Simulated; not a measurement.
Theory: DFT PBE, scalar-relativistic, plane waves, PAW. Several structures of Ta5W were relaxed, and the powder pattern of one of them was computed from 10° to 70° in 2θ (λ = 1.5406 Å; lines under 1 % are left out).

Cu Kα1 powder pattern (kinematic, no thermal factors).
```json
{"2θ (°)": "38.48", "relative intensity": "25"}
{"2θ (°)": "38.66", "relative intensity": "100"}
{"2θ (°)": "38.69", "relative intensity": "25"}
{"2θ (°)": "55.71", "relative intensity": "17"}
{"2θ (°)": "55.95", "relative intensity": "9"}
{"2θ (°)": "69.73", "relative intensity": "18"}
{"2θ (°)": "69.96", "relative intensity": "9"}
```

Task: Which structure gives it?
A. Space group P4/mmm (No. 123), tetragonal, a = 2.762 Å, c = 14.302 Å. Ta on a site of symmetry 4mm has 4 Ta at 2.76 Å and 8 Ta at 3.09–3.11 Å; Ta on a site of symmetry 4/mmm has 4 Ta at 2.76 Å and 8 Ta at 3.11 Å; W has 4 W at 2.76 Å and 8 Ta at 3.05 Å; 1 more site not described.
B. Space group Cmmm (No. 65), orthorhombic, a = 3.284 Å, b = 4.675 Å, c = 13.954 Å. Ta on a site of symmetry mm2 has 2 W at 2.78 Å, 6 Ta at 2.86–2.88 Å, 2 W at 3.24 Å and 4 Ta at 3.28–3.33 Å; around Ta on a second site of symmetry mm2 lie 8 Ta at 2.86–2.88 Å and 6 Ta at 3.28–3.33 Å; W is surrounded by 4 Ta at 2.78 Å, 4 W at 2.86 Å, 4 Ta at 3.24 Å and 2 W at 3.28 Å; 1 more site not described.
C. Space group Pmmm (No. 47), orthorhombic, a = 2.757 Å, b = 4.769 Å, c = 8.303 Å. Ta on a site of symmetry mm2 is surrounded by 1 W at 2.73 Å, 3 Ta at 2.76–2.83 Å and 8 Ta at 3.08–3.10 Å; around Ta on a site of symmetry mmm lie 4 Ta at 2.76–2.79 Å and 8 Ta at 3.10 Å; W is surrounded by 2 Ta at 2.73 Å, 2 W at 2.76 Å and 8 Ta at 3.07 Å; 1 more site not described.

Result: B. Its strongest line, at 2θ = 38.66°, has d = λ/(2 sin θ) = 2.327 Å and is the (1 1 3) reflection of the conventional Cmmm cell with a = 3.284 Å, b = 4.675 Å, c = 13.954 Å. The others have their strongest lines at 37.6° (A); 37.5° (C).

The cells needn't be stable.
